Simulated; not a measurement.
# GaSb3, before and after

Recipe of this trial structure of GaSb3: random cell by space group and Wyckoff sites (Cmcm, No. 63). The dimensions are guesses.

start.xyz

```xyz
8
Lattice="4.7765 -3.1756 0.0000 4.7765 3.1756 0.0000 0.0000 0.0000 7.7769" Properties=species:S:1:pos:R:3 pbc="T T T"
Ga    4.7765    0.0000    0.0000
Ga    4.7765    0.0000    3.8884
Sb    7.2922    0.0000    0.0000
Sb    2.2608    0.0000    3.8884
Sb    2.2608    0.0000    0.0000
Sb    7.2922    0.0000    3.8884
Sb    4.7765    1.8549    1.9442
Sb    4.7765   -1.8549    5.8327
```

Computed with an electronic-structure code, DFT PBE, scalar-relativistic, plane waves, PAW. Cutoff 420 eV, Gaussian smearing, Γ-centred meshes. Cell and atoms relax first on a coarse mesh, the cell is then made exact in the group found at 0.06 to 0.08 Å, and last on a converged mesh; the steps can't lower the symmetry of their start. No spin polarisation.

end.xyz

```xyz
4
Lattice="2.9986 -5.7529 0.0000 2.9986 5.7529 0.0000 0.0000 0.0000 3.1930" Properties=species:S:1:pos:R:3 pbc="T T T"
Ga    2.9986    0.0000    0.0000
Sb    2.9986    2.8808    0.0000
Sb    2.9986   -2.8808    0.0000
Sb    0.0000    0.0000    1.5965
```

The symmetry goes from Cmcm (No. 63) to Cmmm (No. 65), and the primitive cell from 8 to 4 atoms. The volume per atom shrinks by 6.6 %, from 29.5 to 27.5 Å³. The shortest distance goes from 2.52 Å (Ga–Sb) to 2.88 Å (Ga–Sb). The end is written in a standard setting, so origin, axes and order of atoms can differ from the start's.

```yaml
Volume_per_atom: 27.54 Å³
Density: 6.56 g/cm³
Formation_energy: +0.15 eV/atom
Gap_on_the_8×8×10_mesh_of_the_4-atom_cell: 0 eV (a metal)
```

Formation energies are uncorrected and refer to the elements' standard structures at the same level. A positive value: parting into the elements would lower its energy.

The last run used Gaussian smearing of 0.10 eV. These runs have no spin–orbit coupling, which can matter for Sb. Symmetry constrained the relaxation, so the result can be a saddle point. Another cell of the same search, in Im-3m, lies 86 meV/atom lower, so this cell isn't the stable form at this level.

Run times: 3 of the runs behind this (PBE cell relaxation; inputs of 4 to 8 atoms) took 26 s to 3.7 min of wall time each, on one thread of Arm Neoverse V2. Launch command: `dft run input.yaml --threads 1 --pin off --max-ram 2560MiB --backend cpu --events-out ev --progress --plain --runs-dir out`. The hosts were shared with other jobs. The program was a development build.
